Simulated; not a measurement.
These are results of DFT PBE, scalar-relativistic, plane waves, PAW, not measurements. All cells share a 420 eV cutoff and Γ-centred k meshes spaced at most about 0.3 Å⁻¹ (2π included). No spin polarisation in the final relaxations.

Formation energies are uncorrected and refer to the elements' standard structures at the same level (O₂ as a molecule).

A relaxed structure of Mg2Cd3Se5 has 22.57 Å³/atom, −0.773 eV/atom against the elements, a gap of 0.31 eV on its mesh:

```yaml
crystal:
  lattice:
    - [1.99849, 1.15383, 16.31350]
    - [-1.99849, 1.15383, 16.31350]
    - [0.00000, -2.30766, 16.31350]
  atoms:
    - { symbol: Mg, position: [0.10045, 0.10045, 0.10045] }
    - { symbol: Mg, position: [0.89955, 0.89955, 0.89955] }
    - { symbol: Cd, position: [0.70091, 0.70091, 0.70091] }
    - { symbol: Cd, position: [0.29909, 0.29909, 0.29909] }
    - { symbol: Cd, position: [0.50000, 0.50000, 0.50000] }
    - { symbol: Se, position: [0.40213, 0.40213, 0.40213] }
    - { symbol: Se, position: [0.00000, 0.00000, 0.00000] }
    - { symbol: Se, position: [0.59787, 0.59787, 0.59787] }
    - { symbol: Se, position: [0.20116, 0.20116, 0.20116] }
    - { symbol: Se, position: [0.79884, 0.79884, 0.79884] }
```

Question: Predict cell, energy and gap of Mg2Cd3O5 with the same space group and Wyckoff sites.

Answer: Mg2Cd3O5 has a = 3.214 Å, c = 40.182 Å: 11.98 Å³/atom, −1.630 eV/atom against the elements, a gap of 0.83 eV on its mesh. The volume per atom changes by -46.9 % and the formation energy by -0.857 eV/atom (from unrounded values). The gap widens by 0.52 eV. Covalent radii: Se 1.20 Å, O 0.66 Å; electronegativities 2.55 and 3.44. The cell follows the size of the atom. Mg is surrounded by 6 O at 2.18 Å; Cd on a site of symmetry -3m is surrounded by 6 O at 2.37 Å; around Cd on a site of symmetry 3m lie 6 O at 2.35–2.37 Å; O on a site of symmetry 3m is surrounded by 3 Mg at 2.18 Å and 3 Cd at 2.37 Å; 2 more sites not described.

```yaml
crystal:
  lattice:
    - [1.60699, 0.92779, 13.39387]
    - [-1.60699, 0.92779, 13.39387]
    - [0.00000, -1.85559, 13.39387]
  atoms:
    - { symbol: Mg, position: [0.39875, 0.39875, 0.39875] }
    - { symbol: Mg, position: [0.60125, 0.60125, 0.60125] }
    - { symbol: Cd, position: [0.00000, 0.00000, 0.00000] }
    - { symbol: Cd, position: [0.20251, 0.20251, 0.20251] }
    - { symbol: Cd, position: [0.79749, 0.79749, 0.79749] }
    - { symbol: O, position: [0.70349, 0.70349, 0.70349] }
    - { symbol: O, position: [0.29651, 0.29651, 0.29651] }
    - { symbol: O, position: [0.90605, 0.90605, 0.90605] }
    - { symbol: O, position: [0.50000, 0.50000, 0.50000] }
    - { symbol: O, position: [0.09395, 0.09395, 0.09395] }
```

The two cells were relaxed from separate starts that ended on the same group and sites; neither need be the stable form of its compound. Kohn–Sham gaps at this level usually fall short of measured ones. The reference form of Se is held partly by dispersion forces, which this level lacks. Cells relaxed within their symmetry can be saddle points.

Timing: of two of the runs behind this (PBE cell relaxation; inputs of 10 atoms), the shorter took 1.9 min of wall time and the longer 7.5 min, on 4 threads of Intel Xeon at 2.5 GHz (Skylake/Cascade Lake). Launch command: `dft run input.yaml --threads 4 --pin off --max-ram 8192MiB --backend cpu --events-out ev --progress --plain --runs-dir out`. The hosts were shared, and the program was a development build.
